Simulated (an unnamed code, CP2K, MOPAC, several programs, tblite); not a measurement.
## What each method gives for Ca3GeO (antiperovskite)

Antiperovskite Ca3GeO, relaxed with r2SCAN in the unnamed code, was computed with several methods. The symmetry is Pm-3m (No. 221, cubic); conventional cell a = 4.705 Å, 20.83 Å³ an atom. Ge is surrounded by 12 Ca at 3.33 Å; O is surrounded by 6 Ca at 2.35 Å; Ca is surrounded by 2 O at 2.35 Å and 4 Ge at 3.33 Å. Values at 0 K without nuclear motion; spin polarisation is off, and the phase may be a hypothetical one.

```cif
data_structure
_symmetry_space_group_name_H-M 'P 1'
_symmetry_Int_Tables_number 1
_cell_length_a 4.7046
_cell_length_b 4.7046
_cell_length_c 4.7046
_cell_angle_alpha 90.000
_cell_angle_beta 90.000
_cell_angle_gamma 90.000
_cell_volume 104.13
loop_
_atom_site_label
_atom_site_type_symbol
_atom_site_fract_x
_atom_site_fract_y
_atom_site_fract_z
_atom_site_occupancy
Ge1 Ge 0.00000 0.00000 0.00000 1
O1 O 0.50000 0.50000 0.50000 1
Ca1 Ca 0.50000 0.50000 0.00000 1
Ca2 Ca 0.50000 0.00000 0.50000 1
Ca3 Ca 0.00000 0.50000 0.50000 1
```

Gaps and times are for a single point on this cell; volume and bulk modulus come from each method's own relaxation or energy curve at fixed shape. Times are rough, from shared hosts (Arm Neoverse V2), and each method has its own mesh and cell size. PM6 (MOPAC), PM7 (MOPAC), GFN2-xTB (tblite) treat a cluster of cells at its zone centre, which samples few k points: where these miss a band edge, the gap comes out too large for that reason alone. Gaps from k meshes are read at a limited set of points (mesh, symmetry points, PBE's band edges), so each method's own least gap may be somewhat smaller. xTB and the PM methods were fitted mostly to molecules, and can miss a solid's gap by electronvolts. Minimal bases can be far off for gaps. d marks a direct gap, i an indirect one (no mark: not told apart), a dash a value that wasn't computed or didn't pass its checks.

```json
{"method": "light PBE (260 eV, its own mesh)", "kind": "light plane-wave", "gap (eV)": "0", "own volume (Å³/atom)": "–", "bulk modulus (GPa)": "–", "atoms computed": "5", "processor time": "1.1 s"}
{"method": "PM6 (MOPAC)", "kind": "semi-empirical", "gap (eV)": "5.52", "own volume (Å³/atom)": "–", "bulk modulus (GPa)": "–", "atoms computed": "40", "processor time": "–"}
{"method": "GFN2-xTB (tblite)", "kind": "tight binding", "gap (eV)": "0", "own volume (Å³/atom)": "–", "bulk modulus (GPa)": "–", "atoms computed": "40", "processor time": "–"}
{"method": "PBE", "kind": "semilocal", "gap (eV)": "overlap 0.02", "own volume (Å³/atom)": "21.24", "bulk modulus (GPa)": "58", "atoms computed": "5", "processor time": "4.6 s"}
{"method": "PM7 (MOPAC)", "kind": "semi-empirical", "gap (eV)": "3.14", "own volume (Å³/atom)": "–", "bulk modulus (GPa)": "–", "atoms computed": "40", "processor time": "–"}
{"method": "PBE/SZV (CP2K)", "kind": "small basis", "gap (eV)": "overlap 0.03", "own volume (Å³/atom)": "–", "bulk modulus (GPa)": "–", "atoms computed": "5", "processor time": "–"}
{"method": "r2SCAN", "kind": "semilocal", "gap (eV)": "0.24 d", "own volume (Å³/atom)": "20.83", "bulk modulus (GPa)": "65", "atoms computed": "5", "processor time": "12 s"}
{"method": "PBE/DZVP (CP2K)", "kind": "small basis", "gap (eV)": "overlap 0.07", "own volume (Å³/atom)": "21.75", "bulk modulus (GPa)": "55", "atoms computed": "5", "processor time": "–"}
```


Volumes against r2SCAN's: PBE +2.0 %, PBE/DZVP (CP2K) +4.4 %.

Runs without a result: GFN1-xTB (tblite) (single point).

With PBE the bands overlap or touch, or nearly. Semilocal functionals can close a real gap, so this doesn't show a metal; small gaps of other methods may in turn close between the points read or with spin-orbit coupling, and the solid may be a semimetal.

Spin-orbit coupling is left out.
